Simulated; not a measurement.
Level of theory: DFT PBE, scalar-relativistic, plane waves, PAW. Settings: cutoff 420 eV, Γ-centred meshes spaced at most about 0.3 Å⁻¹ (2π included), Gaussian smearing. No spin polarisation.

These are static total energies at zero pressure.

Two relaxed structures of MgCd3S4:

A.

Space group P4/mmm (No. 123). a = 3.844 Å, b = 3.844 Å, c = 10.894 Å, α = 90.00°, β = 90.00°, γ = 90.00°
```tsv
atom	site	symmetry	x	y	z
Mg	1b	4/mmm	0.0000	0.0000	0.5000
Cd	1a	4/mmm	0.0000	0.0000	0.0000
Cd	2h	4mm	0.5000	0.5000	0.2526
S	2g	4mm	0.0000	0.0000	0.2562
S	1d	4/mmm	0.5000	0.5000	0.5000
S	1c	4/mmm	0.5000	0.5000	0.0000
```

B.

Space group P-43m (No. 215). a = 5.867 Å, b = 5.867 Å, c = 5.867 Å, α = 90.00°, β = 90.00°, γ = 90.00°
| atom | site | symmetry | x | y | z |
| --- | --- | --- | --- | --- | --- |
| Mg | 1b | -43m | 0.5000 | 0.5000 | 0.5000 |
| Cd | 3d | -42.m | 0.0000 | 0.0000 | 0.5000 |
| S | 4e | .3m | 0.7435 | 0.7435 | 0.7435 |

Question: Which is lower in energy, and by how much?

Answer: B is lower, by 112 meV/atom. A has Mg and Cd ordered on rock salt sites, space group P4/mmm (No. 123), 20.1 Å³/atom and a gap of 0.25 eV on its mesh; B has Mg and Cd ordered on zinc blende sites, space group P-43m (No. 215), 25.2 Å³/atom and a gap of 1.57 eV. Counting S atoms around Cd and Mg (those within 1.25 times the shortest such distance or 1.15 times the sum of covalent radii), A has Mg 6, Cd 6 and B has Mg 4, Cd 4. The lower one is the more open, so pressure narrows the difference. In A, around Mg lie 6 S at 2.66–2.72 Å; around Cd on a site of symmetry 4/mmm lie 6 S at 2.72–2.79 Å; S on a site of symmetry 4mm is surrounded by 1 Mg at 2.66 Å and 5 Cd at 2.72–2.79 Å; 3 more sites not described. In B, Mg has 4 S at 2.47 Å; around Cd lie 4 S at 2.56 Å; S has 1 Mg at 2.47 Å and 3 Cd at 2.56 Å. Both come from invented guesses. Shaken at random and relaxed again, A came back. Shaken at random and relaxed again, B came back. Checks on B: no imaginary mode at Γ (other wave vectors untested).

Kohn–Sham gaps at this level usually fall short of measured ones.
